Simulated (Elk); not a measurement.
**A metal with nuclear charge 22.24 (Ti–V)**

In a virtual crystal each site holds one averaged atom with a fractional nuclear charge, a model of a random alloy or of doping without local disorder.

Elk 11.2.3 (with local patches), all-electron APW+lo, LDA, scalar-relativistic bands, R·Kmax = 7.5, lmax = 8, energies extrapolated to zero smearing, Fermi–Dirac smearing of 0.054 eV, spheres of 2.53 bohr, meshes bcc 17×17×17, fcc 16×16×16, hcp 15×15×8; all structures at 17.28 Å³/atom, hcp at c/a = 1.62. For eight real non-magnetic metals such differences agreed with a second LAPW code within 2 meV/atom on the same meshes, but the meshes themselves leave up to 10 meV/atom. N(EF) comes from the interpolated density of states. The volume was set, not relaxed.

```csv
structure,"E − E(bcc, no spin) (meV/atom)","N(EF), interpolated DOS (states/eV/atom)"
bcc,0.0,?
fcc,-3.8,1.95
hcp,-22.5,?
```

Question: What belongs in the row "bcc", column "N(EF), interpolated DOS (states/eV/atom)"?

Answer: 2.41.

Question: Fill in "N(EF), interpolated DOS (states/eV/atom)" for the row "hcp".

Answer: 1.73.

Timing: 3 timed runs behind this took 19 to 45 s of wall time each, on one thread of Arm Neoverse N1. Launch command: `OMP_NUM_THREADS=1 elk`. The hosts were shared, so the times are rough.
